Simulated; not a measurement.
All numbers below come from DFT PBE, scalar-relativistic, plane waves, PAW. Settings: cutoff 420 eV, Γ-centred meshes spaced at most about 0.3 Å⁻¹, and about 0.25 Å⁻¹ or finer for metals (2π included), Gaussian smearing. No spin polarisation in the final relaxations.

Temperature and zero-point effects are left out. All come from trial cells, and lower structures may exist.

Task: These unrelaxed guesses for SiSn2 are each relaxed within their symmetry. Order them by the energy at which they end, lowest first.
A.

```xyz
6
Lattice="3.2352 0.0000 0.0000 -1.6176 2.8018 0.0000 0.0000 0.0000 15.7409" Properties=species:S:1:pos:R:3 pbc="T T T"
Si    1.6176    0.9339   11.8056
Si    0.0000    1.8678    3.9352
Sn    1.6176    0.9339    1.3117
Sn    1.6176    0.9339    6.5587
Sn    0.0000    1.8678   14.4291
Sn    0.0000    1.8678    9.1822
```

B.

```xyz
6
Lattice="4.0668 0.0000 0.0000 -2.0334 3.5219 0.0000 0.0000 0.0000 9.9615" Properties=species:S:1:pos:R:3 pbc="T T T"
Si    2.0334    1.1740    2.0753
Si    0.0000    2.3480    7.8862
Sn    0.0000    2.3480    5.3958
Sn    0.0000    0.0000    8.7163
Sn    2.0334    1.1740    4.5657
Sn    0.0000    0.0000    1.2452
```

C.

```xyz
6
Lattice="3.2627 0.0000 0.0000 -1.6314 2.8256 0.0000 0.0000 0.0000 15.4762" Properties=species:S:1:pos:R:3 pbc="T T T"
Si    0.0000    1.8837   11.6072
Si    1.6314    0.9419    3.8691
Sn    0.0000    1.8837    1.2897
Sn    0.0000    1.8837    6.4484
Sn    1.6314    0.9419    9.0278
Sn    1.6314    0.9419   14.1866
```

D.

```xyz
6
Lattice="4.0668 0.0000 0.0000 -2.0334 3.5219 0.0000 0.0000 0.0000 9.9615" Properties=species:S:1:pos:R:3 pbc="T T T"
Si    0.0000    0.0000    3.7356
Si    0.0000    0.0000    6.2260
Sn    0.0000    2.3480    0.4151
Sn    2.0334    1.1740    7.0561
Sn    0.0000    2.3480    2.9054
Sn    2.0334    1.1740    9.5465
```

Result: D (ends in P-3m1, 0 meV/atom), B (ends in P-3m1, 27 meV/atom), C (ends in P6_3/mmc, 2H molybdenite type, 122 meV/atom), A (ends in P6_3/mmc, 2H molybdenite type, 251 meV/atom). Even the lowest end lies +0.11 eV/atom against the elements.

Weakly bound directions are ill-defined at this level, which has no dispersion term (P6_3/mmc at 26.6 Å³/atom, P6_3/mmc at 24.0 Å³/atom), and this can change margins and order among such cells. Cells relaxed within their symmetry can be saddle points. Some structure types and database cells were kept out of the candidates from the start, so a known form may be missing.

Timing: 4 of the runs behind this (PBE cell relaxation; inputs of 6 atoms) needed 1.7 to 6.7 min of wall time each, on one thread of Intel Xeon at 2.7 GHz. Launch command: `dft run input.yaml --threads 1 --pin off --max-ram 2560MiB --backend cpu --events-out ev --progress --plain --runs-dir out`. The hosts were shared, and the program was a development build.
